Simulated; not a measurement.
# SrPb3 (AuCu3 type): other levels of theory at one geometry

One table from this session's results is given with a row withheld; the runs are named, their logs left out.

Method: DFT at several levels, plane waves, PAW.

**Starting point**

It takes space group Pm-3m (No. 221, cubic). Conventional cell: a = 5.055 Å, b = 5.055 Å, c = 5.055 Å, α = 90.00°, β = 90.00°, γ = 90.00°. Sr (site symmetry m-3m) has 12 Pb at 3.57 Å as nearest neighbours. Pb (site symmetry 4/mmm) has 4 Sr at 3.57 Å and 8 Pb at 3.57 Å as nearest neighbours.

As a file:

```
CELL_PARAMETERS angstrom
5.05458 0.00000 0.00000
0.00000 5.05458 0.00000
0.00000 0.00000 5.05458
ATOMIC_POSITIONS crystal
Sr 0.00000 0.00000 0.00000
Pb 0.00000 0.50000 0.50000
Pb 0.50000 0.50000 0.00000
Pb 0.50000 0.00000 0.50000
```

An earlier run at PBE left this cell at 32.285 Å³/atom and -0.02 GPa (8×8×8 mesh), no gap.

Levels to run: PBE+SOC; r²SCAN; PBEsol; LDA. Hardware: 2 threads of Intel Xeon 6975P-C (Granite Rapids), shared host.

The first run:

input.yaml

```yaml
crystal:
  lattice:
    - [5.0545756375, 0.0, 0.0]
    - [0.0, 5.0545756375, 0.0]
    - [0.0, 0.0, 5.0545756375]
  atoms:
    - { symbol: Sr, position: [0.0, 0.0, 0.0] }
    - { symbol: Pb, position: [0.0, 0.5, 0.5] }
    - { symbol: Pb, position: [0.5, 0.5, 0.0] }
    - { symbol: Pb, position: [0.5, 0.0, 0.5] }
basis:
  ecutwfc: 420
  ecutrho_ratio: 4
kpoints:
  mp_grid: { grid: [8, 8, 8] }
hamiltonian:
  xc: pbe
scf:
  occupations: { method: gaussian, width: 0.05 }
output:
  forces: true
  stress: true
  eigenvalues: true
  populations: true
  dos: { projected: true, de: 0.02 }
  write_density: true
  write_potential: true
  elf: true
  volumetric_format: npy
magnetization:
  noncollinear: true
  spin_orbit: true
```

Command:

```
$ dft run input.yaml --threads 2 --pin off --max-ram 2662MiB --backend cpu --events-out ev --progress --plain --runs-dir out
```

Steps of the session up to this table: PBE+SOC; r²SCAN; PBEsol; LDA.

One of the session's tables, all rows but one given; the rest of the session is left out.

| level | pressure (GPa) |
| --- | --- |
| PBE | 0.0 |
| LDA | -3.8 |
| PBEsol | -2.3 |
| PBE+SOC | 0.1 |
| r²SCAN | ? |

Q: Estimate the row for r²SCAN from the others.

As computed: pressure (GPa): -1.0. In the column «pressure (GPa)» it lies between PBEsol (-2.3) and PBE (0.0).

The pressure runs from -3.8 GPa (LDA) to 0.1 GPa (PBE+SOC); a negative pressure means that level wants a smaller cell, a positive one a larger cell. Total energies of different levels have different zeros and can't be compared.

Wall time of the runs with 4 atoms in the input: LDA single point, 2.4 s; PBEsol single point, 2.5 s; r2SCAN single point, 6 s; PBE single point, 16 s; PBE single point with spin-orbit coupling, 20 s. They ran on 2 threads of Intel Xeon 6975P-C (Granite Rapids). This isn't a like-for-like benchmark. The machines were shared, so the times are rough. The program was a development build.
